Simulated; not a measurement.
Which functional gives which lattice for GdCu?

Starting cell:

```cif
data_structure
_symmetry_space_group_name_H-M 'Pm-3m'
_symmetry_Int_Tables_number 221
_cell_length_a 3.5020
_cell_length_b 3.5020
_cell_length_c 3.5020
_cell_angle_alpha 90.000
_cell_angle_beta 90.000
_cell_angle_gamma 90.000
_cell_volume 42.95
loop_
_atom_site_label
_atom_site_type_symbol
_atom_site_symmetry_multiplicity
_atom_site_Wyckoff_symbol
_atom_site_fract_x
_atom_site_fract_y
_atom_site_fract_z
_atom_site_occupancy
Gd1 Gd 1 a 0.00000 0.00000 0.00000 1
Cu1 Cu 1 b 0.50000 0.50000 0.50000 1
```

Plane waves and PAW, scalar-relativistic (no spin–orbit coupling), 8×8×8 k-mesh. Spin-polarised, started with parallel moments of up to 7.8 μB. In the setting of the table the starting cell (space group Pm-3m) has 3.502 × 3.502 × 3.502 Å. Each functional was followed to zero pressure by scaling the cell, shape and atoms held, then fitted over four more volumes within ±4 % of it.

Order the functionals by equilibrium volume, smallest first.
A. PBEsol + D3(BJ) +U (Gd: 6.0 eV)
B. BLYP + D3(BJ) +U (Gd: 6.0 eV)
C. r2SCAN +U (Gd: 4.0 eV)
D. PBE + D3(BJ) +U (Gd: 6.0 eV)
E. r2SCAN + D4 +U (Gd: 4.0 eV)

A (19.46 Å³/atom), B (20.05 Å³/atom), D (20.61 Å³/atom), E (21.04 Å³/atom), C (21.30 Å³/atom).

What are the cells and stiffnesses?


```csv
functional,V0 (Å³/atom),cell,B0 (GPa),B′ from the pressures,gap on the mesh,largest moment in an atom's sphere (μB),cutoff (eV)
r2SCAN +U (Gd: 4.0 eV),21.30,3.493 × 3.493 × 3.493 Å,72,4.2,zero (metallic on this mesh),7.13,500
PBE + D3(BJ) +U (Gd: 6.0 eV),20.61,3.455 × 3.455 × 3.455 Å,75,4.0,zero (metallic on this mesh),7.11,420
BLYP + D3(BJ) +U (Gd: 6.0 eV),20.05,3.423 × 3.423 × 3.423 Å,77,3.9,zero (metallic on this mesh),7.10,420
r2SCAN + D4 +U (Gd: 4.0 eV),21.04,3.479 × 3.479 × 3.479 Å,74,4.1,zero (metallic on this mesh),7.13,500
PBEsol + D3(BJ) +U (Gd: 6.0 eV),19.46,3.389 × 3.389 × 3.389 Å,82,3.1,zero (metallic on this mesh),7.10,420
```

The volumes span 9.5 %, from PBEsol + D3(BJ) +U (Gd: 6.0 eV) to r2SCAN +U (Gd: 4.0 eV), and the stiffness falls as the cell grows. Pairwise dispersion terms leave out the screening by a metal's electrons, and so tend to pull metals in too far. Adding D4 to r2SCAN pulls the cell in by 1.2 %.

Caveats: filled bands differ between k-points; not tested for a lower state; only parallel moments were run, and the real order may differ; state of the open shells carried from another run; the cell was built on a prototype listed for this compound, which may not be its ambient form.

Points behind the fit for PBE + D3(BJ) +U (Gd: 6.0 eV):

| V (Å³/atom) | E − Emin (meV/atom) | P (GPa) |
| --- | --- | --- |
| 19.788 | 8.29 | 3.30 |
| 20.200 | 1.99 | 1.57 |
| 20.613 | 0.00 | 0.00 |
| 21.025 | 1.90 | -1.42 |
| 21.437 | 7.28 | -2.70 |

Plain r2SCAN+U comes closest to the 3.502 Å starting edge, which is near the measured value for CsCl-type GdCu, while the three D3-corrected functionals give distinctly smaller cells. The moment hardly changes across the set. It fits a half-filled, localised Gd 4f shell with a small parallel 5d contribution, so the spread in volume probably reflects how each functional treats the Gd 5d–6s and Cu 4s–3d bonding electrons and the closed-shell cores, rather than a change in 4f occupation. The smaller cells are stiffer in every row, as expected when the same metallic bonding is held at higher electron density.

BLYP+D3 falls below PBE+D3, although BLYP without dispersion usually gives the larger lattices. This suggests that its stronger D3 term, fitted to offset BLYP's underbinding in molecules, outweighs that tendency here. The good r2SCAN+U lattice is not in itself evidence that the 4f levels are well placed in energy, since these electrons take little direct part in the bonding.

Cost: 32 of the runs behind this (inputs of 2 atoms) took 1.5 to 8.1 s of wall time each (median 2.6 s), on 4 threads of Arm Neoverse V2. Among them: PBE+U single point (2 runs), 1.9 to 2 s each; r2SCAN+U single point (6 runs), 5.8 to 8.1 s each. Launch command: `dft run input.yaml --threads 4 --pin off --max-ram 6144MiB --backend cpu --events-out ev --progress --plain --runs-dir out`. The times give a sense of scale, and aren't a controlled comparison. The hosts were shared with other jobs. The program was a development build.
